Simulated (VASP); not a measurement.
Write the native input for VASP 6.6.1 that does the following.

```yaml
Task: single point
Functional: PBE
Potentials_or_basis: VASP PAW PBE potentials, release 64 (Mg, Se)
Cutoff: 520 eV
k_mesh: 8 × 8 × 8
Occupations: fermi-dirac, width 0.02 eV
Spin: no spin polarisation
Dipole_correction: no
Further_INCAR_settings: ALGO = Normal; EDIFF = 1e-06; NBANDS = 11
```

The structure of MgSe lies in POSCAR:

```
MgSe
1.0
    0.0000000000      2.6481615023      2.7916309236
    2.6481615023      0.0000000000      2.7916309236
    2.6481615023      2.6481615023      0.0000000000
Mg Se
1 1
Direct
    0.0000000000      0.0000000000      0.0000000000
    0.5000000000      0.5000000000      0.5000000000
```

The cell was built by a generator and needn't be a form met in nature.

The cell isn't the ideal one: epitaxial_xy strain -3.2%.

One way to write it, as run:

INCAR

```
SYSTEM = MgSe
PREC = Accurate
ENCUT = 520
EDIFF = 1E-6
ISMEAR = -1
SIGMA = 0.02
LREAL = .FALSE.
LASPH = .TRUE.
NELM = 100
ALGO = Normal
ISIF = 2
LWAVE = .FALSE.
LCHARG = .FALSE.
GGA = PE
NBANDS = 11
```

KPOINTS

```
regular mesh
0
G
  8 8 8
  0 0 0
```

Potentials or basis: VASP PAW PBE potentials, release 64 (Mg, Se).

Command:

```console
$ cat potpaw_PBE.64/Mg/POTCAR potpaw_PBE.64/Se/POTCAR > POTCAR
$ mpirun -np 1 vasp_std > vasp.out
```

Results of the run:

```json
{"Pressure": "4.8 GPa", "Band gap on the k mesh": "1.64 eV, indirect (least direct gap 2.68 eV)"}
```

It took 10 s on 1 thread of Intel(R) Xeon(R) 6975P-C (Granite Rapids), on a shared host, peak memory 0.17 GiB.
